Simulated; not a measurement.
Method: DFT PBE, scalar-relativistic, plane waves, PAW. All cells share a 420 eV cutoff and Γ-centred k meshes spaced at most about 0.3 Å⁻¹ (about 0.25 or finer for metals, 2π included). Collinear spin in cells that started with moments and kept them past the coarse steps, no spin elsewhere.

Temperature and zero-point effects are left out. All come from trial cells, and lower structures may exist.

Question: Order these relaxed structures of MgSc₂Br by energy, lowest first, with the energy over the lowest of them.
A.

Space group Cmcm (No. 63). a = 3.496 Å, b = 11.595 Å, c = 8.761 Å, α = 90.00°, β = 90.00°, γ = 90.00°
| atom | site | symmetry | x | y | z |
| --- | --- | --- | --- | --- | --- |
| Mg | 4c | m2m | 0.5000 | 0.0435 | 0.7500 |
| Sc | 8f | m.. | 0.5000 | 0.3658 | 0.9703 |
| Br | 4c | m2m | 0.0000 | 0.2758 | 0.7500 |

B.

Space group P-3m1 (No. 164). a = 3.410 Å, b = 3.410 Å, c = 9.299 Å, α = 90.00°, β = 90.00°, γ = 120.00°
```json
{"atom": "Mg", "site": "1a", "symmetry": "-3m.", "x": "0.0000", "y": "0.0000", "z": "0.0000"}
{"atom": "Sc", "site": "2d", "symmetry": "3m.", "x": "0.6667", "y": "0.3333", "z": "0.7367"}
{"atom": "Br", "site": "1b", "symmetry": "-3m.", "x": "0.0000", "y": "0.0000", "z": "0.5000"}
```

C.

Space group P-4m2 (No. 115). a = 3.286 Å, b = 3.286 Å, c = 9.873 Å, α = 90.00°, β = 90.00°, γ = 90.00°
```json
{"atom": "Mg", "site": "1d", "symmetry": "-4m2", "x": "0.0000", "y": "0.0000", "z": "0.5000"}
{"atom": "Sc", "site": "2g", "symmetry": "2mm.", "x": "0.5000", "y": "0.0000", "z": "0.7720"}
{"atom": "Br", "site": "1b", "symmetry": "-4m2", "x": "0.5000", "y": "0.5000", "z": "0.0000"}
```

D.

Space group P4mm (No. 99). a = 4.296 Å, b = 4.296 Å, c = 5.532 Å, α = 90.00°, β = 90.00°, γ = 90.00°
```json
{"atom": "Mg", "site": "1a", "symmetry": "4mm", "x": "0.0000", "y": "0.0000", "z": "0.7140"}
{"atom": "Sc", "site": "2c", "symmetry": "2mm.", "x": "0.5000", "y": "0.0000", "z": "0.2358"}
{"atom": "Br", "site": "1b", "symmetry": "4mm", "x": "0.5000", "y": "0.5000", "z": "0.8872"}
```

Answer: B (0 meV/atom), A (28 meV/atom), C (313 meV/atom), D (334 meV/atom). Forms: B P-3m1, no spin; A Cmcm, no spin; C P-4m2, moments up to 0.3 μB; D P4mm, moments up to 0.3 μB. Counting Mg or Sc atoms around Br (for each partner element, those within 1.25 times its shortest distance or 1.15 times the sum of covalent radii, where it is the nearest in units of that sum or under 1.3; a plus sign parts groups by distance over the sum of covalent radii): B has Br 6; A has Br 6+3; C has Br 4; D has Br 4+4.

In P-3m1 an odd number of electrons in the primitive cell allows no gap without spin; a larger cell or a magnetic state could open one. Another magnetic order may lie lower. Cells relaxed within their symmetry can be saddle points. Some structure types and database cells were kept out of the candidates from the start, so a known form may be missing.

Cost: 4 of the runs behind this (PBE cell relaxation; inputs of 4 to 8 atoms) took 3 to 16 min of wall time each, on one thread of Arm Neoverse N1. Launch command: `dft run input.yaml --threads 1 --pin off --max-ram 2560MiB --backend cpu --events-out ev --progress --plain --runs-dir out`. The hosts were shared with other jobs. The program was a development build.
